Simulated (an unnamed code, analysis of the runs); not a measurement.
**Conductance against length: trans-(CH=CH)1 chain with direct metal-carbon ends, between Au (111) faces with adatoms, and longer members**

Aim: the decay constant of the conductance with molecular length.

Calculated with the unnamed code; DFT PBE, plane waves, PAW; relaxation of a junction, electrodes held but for their tips, in the first sound run; inputs show where later runs differ.

This is a report of a sequence of runs, with most program output left out.

## Step 1: The starting structure

The cell holds 78 atoms: 74 Au, 2 C and 2 H. Its edges and angles: a = 8.825 Å, b = 8.825 Å, c = 26.195 Å, α = 90.0°, β = 90.0°, γ = 60.0°. Electrodes: Au (111) 3x3 face with an adatom; the apex atoms were set 4.916 Å apart; the free molecule is C=C. Regions: lower lead, 37 atoms (37 Au); bridge, 4 atoms (2 C and 2 H); upper lead, 37 atoms (37 Au). The structure is stacked along c, and the current runs across the ab planes.

## Step 2: Relaxation of the scattering region, 78 atoms, molecule oligoene 1, direct metal-carbon ends, units 1

The bridge and the electrodes' tips relax, while 72 atoms stay at the lead's spacing, so that the ends still repeat as a lead.

The input, input.yaml:

```yaml
crystal:
  lattice:
    - [8.8246926292, 0.0, 0.0]
    - [4.4123463146, 7.6424079975, 0.0]
    - [0.0, 0.0, 26.1953966339]
  atoms:
    - { symbol: Au, position: [0.722222222, 0.722222222, 0.0] }
    - { symbol: Au, position: [0.722222222, 0.055555556, 0.0] }
    - { symbol: Au, position: [0.722222222, 0.388888889, 0.0] }
    - { symbol: Au, position: [0.055555556, 0.722222222, 0.0] }
    - { symbol: Au, position: [0.055555556, 0.055555556, 0.0] }
    - { symbol: Au, position: [0.055555556, 0.388888889, 0.0] }
    - { symbol: Au, position: [0.388888889, 0.722222222, 0.0] }
    - { symbol: Au, position: [0.388888889, 0.055555556, 0.0] }
[... 66 atom lines left out ...]
    - { symbol: Au, position: [0.944444444, 0.277777778, 0.908313008] }
    - { symbol: Au, position: [0.277777778, 0.611111111, 0.908313008] }
    - { symbol: Au, position: [0.277777778, 0.944444444, 0.908313008] }
    - { symbol: Au, position: [0.277777778, 0.277777778, 0.908313008] }
kpoints:
  mp_grid: { grid: [2, 2, 1] }
scf:
  occupations: { method: fermi_dirac, width: 0.1 }
hamiltonian:
  xc: pbe
relax:
  constraints:
    - { sites: [0, 1, 2, 3, 4, 5, 6, 7, 8, 9, 10, 11, 12, 13, 14, 15, 16, 17, 18, 19, 20, 21, 22, 23, 24, 25, 26, 27, 28, 29, 30, 31, 32, 33, 34, 35, 42, 43, 44, 45, 46, 47, 48, 49, 50, 51, 52, 53, 54, 55, 56, 57, 58, 59, 60, 61, 62, 63, 64, 65, 66, 67, 68, 69, 70, 71, 72, 73, 74, 75, 76, 77] }
  f_tol: 0.05
  max_steps: 35
```

Started as:

```bash
> dft run input.yaml --threads 16 --pin off --max-ram 61440MiB --backend cuda --events-out ev --progress --plain --runs-dir out --max-vram 78GiB
```

Run time: 10 s. Hardware: 1 × NVIDIA GB200 with 16 threads of Arm Neoverse V2, shared host; peak memory 1.8 GiB; 30 s of CPU time.

The steps of the relaxation:

```tsv
step	energy less that of the first step (eV)	largest force component (eV/Å)
1	0.0000	0.7991
2	-0.0375	0.6369
3	-0.0419	0.3191
4	-0.0504	0.4043
5	-0.0525	0.0655
6	-0.0527	0.0052
```

The atoms that moved most (Å):

```tsv
atom	dx	dy	dz	length
H41	0.025	-0.048	0.090	0.105
H40	-0.025	0.048	-0.090	0.105
Au42	0.026	-0.011	0.002	0.028
Au37	-0.026	0.011	-0.002	0.028
C39	-0.003	-0.016	-0.011	0.020
C38	0.003	0.016	0.011	0.020
```

This step gave:

| Item | Value |
| --- | --- |
| energy at zero smearing | -973573.1991 eV |

The largest force component on a free atom ends at 0.005 eV/Å, under the limit of 0.05. The apex atoms end 4.92 Å apart, and their nearest bridge atoms lie at 2.05 Å (Au–C) and 2.05 Å (Au–C).

## Step 3: Transmission between the leads, 78 atoms, molecule oligoene 1, direct metal-carbon ends, units 1

This step: DFT PBE, plane waves, PAW; transmission of a junction between electrodes (unnamed code).

The cell is now read as a scatterer between two semi-infinite leads, named by two sites one period apart. The scattering states in its self-consistent potential are matched to the leads' states at each energy. A mesh across the current samples the surface zone of the faces.

The input, input.yaml:

```yaml
crystal:
  lattice:
    - [8.8246926292, 0.0, 0.0]
    - [4.4123463146, 7.6424079975, 0.0]
    - [0.0, 0.0, 26.1953966339]
  atoms:
    - { symbol: Au, position: [0.722222222, 0.722222222, 2.2e-09] }
    - { symbol: Au, position: [0.722222222, 0.055555556, 2.2e-09] }
    - { symbol: Au, position: [0.722222222, 0.388888889, 2.2e-09] }
    - { symbol: Au, position: [0.055555556, 0.722222222, 2.2e-09] }
    - { symbol: Au, position: [0.055555556, 0.055555556, 2.2e-09] }
    - { symbol: Au, position: [0.055555556, 0.388888889, 2.2e-09] }
    - { symbol: Au, position: [0.388888889, 0.722222222, 2.2e-09] }
    - { symbol: Au, position: [0.388888889, 0.055555556, 2.2e-09] }
[... 66 atom lines left out ...]
    - { symbol: Au, position: [0.944444444, 0.277777778, 0.9083130102] }
    - { symbol: Au, position: [0.277777778, 0.611111111, 0.9083130102] }
    - { symbol: Au, position: [0.277777778, 0.944444444, 0.9083130102] }
    - { symbol: Au, position: [0.277777778, 0.277777778, 0.9083130102] }
kpoints:
  mp_grid: { grid: [4, 4, 1] }
scf:
  occupations: { method: fermi_dirac, width: 0.1 }
hamiltonian:
  xc: pbe
output:
  transmission: { leads: [[69, 0]], e_range: [-0.7, 0.7], de: 0.035, kmesh: [4, 4] }
  dos: { projected: true, e_range: [-5, 4] }
  write_potential: true
  write_density: true
  volumetric_format: npy
```

The job ended after 2.9 min (1 × NVIDIA GB200 with 16 threads; peak memory 17 GiB; 22 min of CPU time).

Numbers from this step:

- energy at zero smearing: -973575.5546 eV
- transmission at the energy nearest the Fermi level, one spin: 0.8032
- step of the lead's Hamiltonian: 20.6 meV
- conductance of the junction: 0.8024 G₀
- conductance of the bulk lead, a 3×3 cell, mean over the mesh: 7.684 G₀
- channels of the bulk lead, one spin, mean over the mesh: 7.688

The transmission, one spin by energy, zero at the Fermi level:

energy (eV), transmission, one spin and a bar from the least value:
```
   -0.700       1.02 ##############################
   -0.665       1.01 ##############################
   -0.595       1.00 #############################
   -0.560       1.00 #############################
   -0.490       0.98 ############################
   -0.455       0.97 ############################
   -0.420       0.96 ###########################
   -0.350       0.95 ##########################
   -0.315       0.95 ##########################
   -0.280       0.95 ###########################
   -0.210       0.90 ########################
   -0.175       0.87 ######################
   -0.105       0.85 #####################
   -0.070       0.83 ####################
   -0.035       0.82 ###################
    0.000       0.80 ###################
    0.035       0.79 ##################
    0.070       0.77 #################
    0.105       0.75 ################
    0.175       0.70 #############
    0.210       0.62 #########
    0.280       0.69 #############
    0.315       0.82 ####################
    0.350       0.84 #####################
    0.420       0.51 ###
    0.455       0.48 ##
    0.490       0.46 #
    0.560       0.45 
    0.595       0.48 ##
    0.665       0.77 #################
    0.700       0.66 ###########
```

Table of open channels of the lead, one spin by energy, zero at the Fermi level:

energy (eV), open channels of the lead, one spin and a bar from the least value:
```
   -0.700       5.69 
   -0.665       5.81 ##
   -0.595       5.81 ##
   -0.560       5.81 ##
   -0.490       5.81 ##
   -0.455       5.81 ##
   -0.420       6.56 #############
   -0.350       6.56 #############
   -0.315       7.31 ########################
   -0.280       7.69 ##############################
   -0.210       7.69 ##############################
   -0.175       7.69 ##############################
   -0.105       7.69 ##############################
   -0.070       7.69 ##############################
   -0.035       7.69 ##############################
    0.000       7.69 ##############################
    0.035       7.69 ##############################
    0.070       7.69 ##############################
    0.105       7.69 ##############################
    0.175       7.69 ##############################
    0.210       7.31 ########################
    0.280       7.31 ########################
    0.315       7.19 ######################
    0.350       7.31 ########################
    0.420       7.31 ########################
    0.455       7.31 ########################
    0.490       7.31 ########################
    0.560       7.31 ########################
    0.595       7.31 ########################
    0.665       7.31 ########################
    0.700       7.31 ########################
```

The planar mean of the electrostatic potential energy, less the Fermi level oscillates, so the rows of the table below give means over windows of 2.47 Å about each position, cut where the curve ends. Its maxima inside the range that stand out by 2 % of the span (Å: eV): 1.2: 0.897, 3.6: 0.912, 6.1: 0.774, 8.7: 3.24, 10.8: 4.66, 13.1: 4.7, 15.1: 3.25, 17.8: 0.961, 20.2: 0.909, 22.6: 0.9, 25.0: 0.892. Its minima: 2.5: -16.1, 4.8: -16.2, 7.3: -15.9, 9.3: 2.77, 11.5: 3.27, 14.4: 2.77, 16.6: -16.0, 18.9: -16.1, 21.4: -16.2, 23.9: -16.1.

Table of planar mean of the electrostatic potential energy, less the Fermi level by z; means over each step:

```tsv
z (Å)	planar mean of the electrostatic potential energy, less the Fermi level (eV)
1.24	-8.03
3.71	-8.05
6.17	-7.98
8.64	-0.472
11.11	3.85
13.58	3.70
16.05	-6.29
18.52	-7.75
20.99	-7.70
23.46	-7.65
25.93	-5.39
```

By hand: the program gives 9.2183 × 10^13 S/m² over the cell's cross-section of 67.44 Å² = 6.744 × 10^-19 m², so one cell conducts 6.217 × 10^-5 S. Divided by G0 = 2e²/h = 7.748 × 10^-5 S this is 0.802 G0, a resistance of 16.1 kΩ.

The conductance is 0.802 G₀. The value hangs on where a semilocal functional puts the molecule's levels, which is known only roughly. The lead's Hamiltonian steps by 20.6 meV, which the program lets pass, though it counts in the error estimate. The largest term of the program's error estimate is 29 %, from the k-mesh.

## Step 4: Conductance and thermopower from T(E), 78 atoms

This step: Landauer integrals over the computed T(E), interpolated linearly between its energies (analysis of the runs above).

Conductance and thermopower are moments of T(E) over the thermal window; sliding the window along E stands for a gate that leaves T(E) rigid.

This step gave:

- conductance at 300 K, interpolated from T(E): 0.8024 G₀
- thermopower at 300 K: 4.066 μV/K
- Lorenz number over L0: 0.9946

T(E) held rigid; rough near sharp steps of T(E). Table of conductance at 300 K by shift of the leads' level:

```tsv
shift of the leads' level (eV)	conductance at 300 K (G₀)
-0.350	0.952
-0.300	0.947
-0.250	0.932
-0.200	0.898
-0.150	0.867
-0.100	0.844
-0.050	0.824
0.000	0.802
0.050	0.779
0.100	0.751
0.150	0.713
0.200	0.672
0.250	0.678
0.300	0.732
0.350	0.720
```

T(E) held rigid; rough near sharp steps of T(E). The thermopower at 300 K by shift of the leads' level:

```tsv
shift of the leads' level (eV)	thermopower at 300 K (μV/K)
-0.350	1.12
-0.300	1.41
-0.250	3.9
-0.200	5.43
-0.150	4.47
-0.100	3.76
-0.050	3.71
0.000	4.07
0.050	4.83
0.100	6.28
0.150	8.04
0.200	4.62
0.250	-6.57
0.300	-5.70
0.350	14.6
```

The two levels move by half the bias each and T(E) is held rigid. Current from the zero-bias T(E) against bias:

```tsv
bias (V)	current from the zero-bias T(E) (μA)
0.000	0
0.100	6.21
0.200	12.4
0.300	18.6
0.400	24.7
0.500	30.8
0.600	37.2
0.700	43.7
0.800	50.0
```

By hand, Mott's formula: S = −(π²k²T/3e) d ln T/dE, and π²k²T/3e = 7.33 μV/K × eV at 300 K. The computed T is 0.832 at -0.070 eV and 0.771 at +0.070 eV, so d ln T/dE ≈ -0.540 per eV and S ≈ 3.96 μV/K, against 4.07 from the integrals.

The thermopower is 4.07 μV/K. The Lorenz ratio is 0.99, where the Wiedemann-Franz law gives 1. These values rest on a semilocal level alignment and on the mesh across the current. Moving the level by up to 0.1 eV either way gives 3.7 to 6.3 μV/K.

## Step 5: Relaxation of the scattering region, 82 atoms, molecule oligoene 2, direct metal-carbon ends, units 2

This step: DFT PBE, plane waves, PAW; relaxation of a junction, electrodes held but for their tips (unnamed code).

System of this step: trans-(CH=CH)2 chain with direct metal-carbon ends, between Au (111) faces with adatoms. The cell holds 82 atoms: 74 Au, 4 C and 4 H. Cell: a = 8.825 Å, b = 8.825 Å, c = 28.565 Å, α = 90.0°, β = 90.0°, γ = 60.0°. Electrodes: Au (111) 3x3 face with an adatom; the apex atoms were set 7.285 Å apart; the free molecule is C=CC=C. Regions: lower lead, 37 atoms (37 Au); bridge, 8 atoms (4 C and 4 H); upper lead, 37 atoms (37 Au). The structure is stacked along c, and the current runs across the ab planes.

The input, input.yaml:

```yaml
crystal:
  lattice:
    - [8.8246926292, 0.0, 0.0]
    - [4.4123463146, 7.6424079975, 0.0]
    - [0.0, 0.0, 28.5645509061]
  atoms:
    - { symbol: Au, position: [0.722222222, 0.722222222, 0.0] }
    - { symbol: Au, position: [0.722222222, 0.055555556, 0.0] }
    - { symbol: Au, position: [0.722222222, 0.388888889, 0.0] }
    - { symbol: Au, position: [0.055555556, 0.722222222, 0.0] }
    - { symbol: Au, position: [0.055555556, 0.055555556, 0.0] }
    - { symbol: Au, position: [0.055555556, 0.388888889, 0.0] }
    - { symbol: Au, position: [0.388888889, 0.722222222, 0.0] }
    - { symbol: Au, position: [0.388888889, 0.055555556, 0.0] }
[... 70 atom lines left out ...]
    - { symbol: Au, position: [0.944444444, 0.277777778, 0.915917561] }
    - { symbol: Au, position: [0.277777778, 0.611111111, 0.915917561] }
    - { symbol: Au, position: [0.277777778, 0.944444444, 0.915917561] }
    - { symbol: Au, position: [0.277777778, 0.277777778, 0.915917561] }
kpoints:
  mp_grid: { grid: [2, 2, 1] }
scf:
  occupations: { method: fermi_dirac, width: 0.1 }
hamiltonian:
  xc: pbe
relax:
  constraints:
    - { sites: [0, 1, 2, 3, 4, 5, 6, 7, 8, 9, 10, 11, 12, 13, 14, 15, 16, 17, 18, 19, 20, 21, 22, 23, 24, 25, 26, 27, 28, 29, 30, 31, 32, 33, 34, 35, 46, 47, 48, 49, 50, 51, 52, 53, 54, 55, 56, 57, 58, 59, 60, 61, 62, 63, 64, 65, 66, 67, 68, 69, 70, 71, 72, 73, 74, 75, 76, 77, 78, 79, 80, 81] }
  f_tol: 0.05
  max_steps: 35
```

The job ended after 8.4 s (1 × NVIDIA GB200 with 16 threads; peak memory 1.7 GiB).

Relaxation path:

```tsv
step	energy less that of the first step (eV)	largest force component (eV/Å)
1	0.0000	1.2109
2	-0.0705	0.4384
3	-0.0806	0.1506
4	-0.0835	0.0390
5	-0.0835	0.0377
```

The atoms that moved most (Å):

```tsv
atom	dx	dy	dz	length
H44	-0.054	-0.010	-0.091	0.106
H43	0.054	0.010	0.091	0.106
C41	-0.073	-0.010	0.047	0.088
C38	0.073	0.010	-0.047	0.088
H45	-0.061	0.009	0.048	0.078
H42	0.061	-0.009	-0.048	0.078
C40	-0.035	-0.007	-0.007	0.036
C39	0.035	0.007	0.007	0.036
```

The largest force component on a free atom ends at 0.038 eV/Å, under the limit of 0.05. The apex atoms end 7.34 Å apart, and their nearest bridge atoms lie at 2.00 Å (Au–C) and 2.00 Å (Au–C).

## Step 6: Transmission, 82 atoms, molecule oligoene 2, direct metal-carbon ends, units 2

This step: DFT PBE, plane waves, PAW; transmission of a junction between electrodes (unnamed code).

The transmission is computed for this geometry in the same way.

The input, input.yaml:

```yaml
crystal:
  lattice:
    - [8.8246926292, 0.0, 0.0]
    - [4.4123463146, 7.6424079975, 0.0]
    - [0.0, 0.0, 28.5645509061]
  atoms:
    - { symbol: Au, position: [0.722222222, 0.722222222, 4.0e-10] }
    - { symbol: Au, position: [0.722222222, 0.055555556, 4.0e-10] }
    - { symbol: Au, position: [0.722222222, 0.388888889, 4.0e-10] }
    - { symbol: Au, position: [0.055555556, 0.722222222, 4.0e-10] }
    - { symbol: Au, position: [0.055555556, 0.055555556, 4.0e-10] }
    - { symbol: Au, position: [0.055555556, 0.388888889, 4.0e-10] }
    - { symbol: Au, position: [0.388888889, 0.722222222, 4.0e-10] }
    - { symbol: Au, position: [0.388888889, 0.055555556, 4.0e-10] }
[... 70 atom lines left out ...]
    - { symbol: Au, position: [0.944444444, 0.277777778, 0.9159175614] }
    - { symbol: Au, position: [0.277777778, 0.611111111, 0.9159175614] }
    - { symbol: Au, position: [0.277777778, 0.944444444, 0.9159175614] }
    - { symbol: Au, position: [0.277777778, 0.277777778, 0.9159175614] }
kpoints:
  mp_grid: { grid: [4, 4, 1] }
scf:
  occupations: { method: fermi_dirac, width: 0.1 }
hamiltonian:
  xc: pbe
output:
  transmission: { leads: [[73, 0]], e_range: [-0.7, 0.7], de: 0.035, kmesh: [4, 4] }
  dos: { projected: true, e_range: [-5, 4] }
  write_potential: true
  write_density: true
  volumetric_format: npy
```

It took 8 min on 1 × NVIDIA GB200 with 16 threads; peak memory 17 GiB.

Transmission, one spin against energy, zero at the Fermi level:

```tsv
energy (eV)	transmission, one spin
-0.700	0.531
-0.665	0.63
-0.595	0.964
-0.560	1.11
-0.490	0.939
-0.455	0.745
-0.420	0.599
-0.350	0.395
-0.315	0.331
-0.280	0.285
-0.210	0.222
-0.175	0.200
-0.105	0.168
-0.070	0.181
-0.035	0.157
0.000	0.142
0.035	0.144
0.070	0.177
0.105	0.136
0.175	0.0996
0.210	0.0873
0.280	0.0800
0.315	0.0757
0.350	0.0790
0.420	0.221
0.455	0.277
0.490	0.403
0.560	0.0603
0.595	0.0545
0.665	0.0502
0.700	0.0490
```

The conductance is 0.154 G₀. The conductance is 0.19 times that of the last run that gave one. The lead's Hamiltonian steps by 21.5 meV, which the program lets pass, though it counts in the error estimate. The largest term of the program's error estimate is 71 %, from the k-mesh.

## Step 7: Landauer integrals, 82 atoms

This step: Landauer integrals over the computed T(E), interpolated linearly between its energies (analysis of the runs above).

T(E) held rigid; rough near sharp steps of T(E). Table of conductance at 300 K by shift of the leads' level:

```tsv
shift of the leads' level (eV)	conductance at 300 K (G₀)
-0.350	0.417
-0.300	0.324
-0.250	0.263
-0.200	0.221
-0.150	0.192
-0.100	0.176
-0.050	0.164
0.000	0.153
0.050	0.151
0.100	0.138
0.150	0.113
0.200	0.0949
0.250	0.0852
0.300	0.0834
0.350	0.101
```

The thermopower is 6.58 μV/K. The Lorenz ratio is 1.04, where the Wiedemann-Franz law gives 1. These values rest on a semilocal level alignment and on the mesh across the current. Moving the level by up to 0.1 eV either way gives 5.5 to 22 μV/K.

## Step 8: Relaxation of the scattering region, 86 atoms, molecule oligoene 3, direct metal-carbon ends, units 3

This step: DFT PBE, plane waves, PAW; relaxation of a junction, electrodes held but for their tips (unnamed code).

System of this step: trans-(CH=CH)3 chain with direct metal-carbon ends, between Au (111) faces with adatoms. The cell holds 86 atoms: 74 Au, 6 C and 6 H. Its edges and angles: a = 8.825 Å, b = 8.825 Å, c = 30.981 Å, α = 90.0°, β = 90.0°, γ = 60.0°. Electrodes: Au (111) 3x3 face with an adatom; the apex atoms were set 9.702 Å apart; the free molecule is C=C/C=C/C=C. Regions: lower lead, 37 atoms (37 Au); bridge, 12 atoms (6 C and 6 H); upper lead, 37 atoms (37 Au). The structure is stacked along c, and the current runs across the ab planes.

The input, input.yaml:

```yaml
crystal:
  lattice:
    - [8.8246926292, 0.0, 0.0]
    - [4.4123463146, 7.6424079975, 0.0]
    - [0.0, 0.0, 30.9812675457]
  atoms:
    - { symbol: Au, position: [0.722222222, 0.722222222, 0.0] }
    - { symbol: Au, position: [0.722222222, 0.055555556, 0.0] }
    - { symbol: Au, position: [0.722222222, 0.388888889, 0.0] }
    - { symbol: Au, position: [0.055555556, 0.722222222, 0.0] }
    - { symbol: Au, position: [0.055555556, 0.055555556, 0.0] }
    - { symbol: Au, position: [0.055555556, 0.388888889, 0.0] }
    - { symbol: Au, position: [0.388888889, 0.722222222, 0.0] }
    - { symbol: Au, position: [0.388888889, 0.055555556, 0.0] }
[... 74 atom lines left out ...]
    - { symbol: Au, position: [0.944444444, 0.277777778, 0.922476473] }
    - { symbol: Au, position: [0.277777778, 0.611111111, 0.922476473] }
    - { symbol: Au, position: [0.277777778, 0.944444444, 0.922476473] }
    - { symbol: Au, position: [0.277777778, 0.277777778, 0.922476473] }
kpoints:
  mp_grid: { grid: [2, 2, 1] }
scf:
  occupations: { method: fermi_dirac, width: 0.1 }
hamiltonian:
  xc: pbe
relax:
  constraints:
    - { sites: [0, 1, 2, 3, 4, 5, 6, 7, 8, 9, 10, 11, 12, 13, 14, 15, 16, 17, 18, 19, 20, 21, 22, 23, 24, 25, 26, 27, 28, 29, 30, 31, 32, 33, 34, 35, 50, 51, 52, 53, 54, 55, 56, 57, 58, 59, 60, 61, 62, 63, 64, 65, 66, 67, 68, 69, 70, 71, 72, 73, 74, 75, 76, 77, 78, 79, 80, 81, 82, 83, 84, 85] }
  f_tol: 0.05
  max_steps: 35
```

Wall time 8.4 s (1 × NVIDIA GB200 with 16 threads); peak memory 1.8 GiB; 25 s of CPU time.

The steps of the relaxation:

```tsv
step	energy less that of the first step (eV)	largest force component (eV/Å)
1	0.0000	1.3701
2	-0.0963	0.5919
3	-0.1162	0.2151
4	-0.1211	0.0394
5	-0.1211	0.0394
```

The atoms that moved most (Å):

```tsv
atom	dx	dy	dz	length
C38	0.105	0.013	-0.051	0.117
C43	-0.105	-0.013	0.051	0.117
H45	0.088	0.019	0.071	0.115
H48	-0.088	-0.019	-0.071	0.115
H49	-0.094	0.007	0.034	0.100
H44	0.094	-0.007	-0.034	0.100
H47	-0.011	0.004	0.074	0.075
H46	0.011	-0.004	-0.074	0.075
```

The largest force component on a free atom ends at 0.039 eV/Å, under the limit of 0.05. The apex atoms end 9.77 Å apart, and their nearest bridge atoms lie at 1.99 Å (Au–C) and 1.99 Å (Au–C).

[end of part 1 of 2]

[Logs are printed without paths, hosts, clocks, repeated set-up lines and the standing remarks that a program may print on its own settings, such as how far it seeks lower states.]

[Hosts, paths, dates, database ids (printed as entryN), source tags and the programs' standing remarks are cut or masked in the printed files.]
